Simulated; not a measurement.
The calculation used DFT PBE, scalar-relativistic, plane waves, PAW, and for the lanthanide a 4f-in-core norm-conserving potential. All cells share a 690 eV cutoff and Γ-centred k meshes spaced at most about 0.3 Å⁻¹ (about 0.25 or finer for metals, 2π included). No spin polarisation.

Each guess is relaxed in cell and atoms at zero pressure, on a coarse mesh first where it starts far from rest and then on a converged one. The steps can't lower the symmetry of the start, but it can rise. Energies are static (0 K, no zero-point motion).

Two unrelaxed guesses for SmBiH3:

Guess 1.

```
CELL_PARAMETERS angstrom
4.30708 0.00000 0.00000
0.00000 4.30708 0.00000
0.00000 0.00000 4.23257
ATOMIC_POSITIONS crystal
Sm 0.50000 0.50000 0.00000
Bi 0.00000 0.00000 0.00000
H 0.50000 0.00000 0.50000
H 0.00000 0.50000 0.50000
H 0.50000 0.50000 0.50000
```

Guess 2.

```
CELL_PARAMETERS angstrom
2.76944 -3.06805 0.00000
2.76944 3.06805 0.00000
0.00000 0.00000 3.90129
ATOMIC_POSITIONS crystal
Sm 0.00000 0.00000 0.00000
Bi 0.50000 0.50000 0.50000
H 0.00000 0.00000 0.50000
H 0.00000 0.50000 0.00000
H 0.50000 0.00000 0.00000
```

Question: Do they relax into the same structure? If not, which is lower?

Answer: No. Guess 2 ends lower, by 287 meV/atom. Guess 1: P4/mmm at 15.7 Å³/atom → P4/mmm at 16.2 Å³/atom; Guess 2: Cmmm at 13.3 Å³/atom → Pm-3m (cubic perovskite type) at 15.5 Å³/atom. Counting H atoms around Bi and Sm (those within 1.25 times the shortest such distance or 1.15 times the sum of covalent radii, 1.27 where that leaves under three; the shortest distance is added where it exceeds 1.18 times the sum of covalent radii), the end of guess 1 has Sm 2, Bi 8 from 3.0 Å and the end of guess 2 has Sm 6, Bi 12 from 3.0 Å. End of guess 1. Conventional cell: a = 4.525 Å, c = 3.957 Å. Sm is surrounded by 2 H at 1.98 Å, 8 H at 3.01 Å and 4 Bi at 3.20 Å; Bi has 8 H at 3.01 Å and 4 Sm at 3.20 Å; around H on a site of symmetry mmm lie 2 H at 2.26 Å, 4 Bi at 3.01 Å and 4 Sm at 3.01 Å; 1 more site not described. End of guess 2. Conventional cell: a = 4.264 Å. Sm has 6 H at 2.13 Å and 8 Bi at 3.69 Å; Bi is surrounded by 12 H at 3.02 Å and 8 Sm at 3.69 Å; H is surrounded by 2 Sm at 2.13 Å, 4 Bi at 3.02 Å and 8 H at 3.02 Å.

Ends held by symmetry can be saddle points. Neither end is the lowest form computed: that has space group P-6m2 (No. 187) and lies 60 meV/atom below the better end. These runs have no spin–orbit coupling, which can matter for Bi. With hydrogen, zero-point motion can shift such differences by 10 meV/atom or more. Some candidate types were left out of the draw beforehand, so a known form may be missing.

The lanthanide is trivalent by construction, without f bands, f moments or other valences.
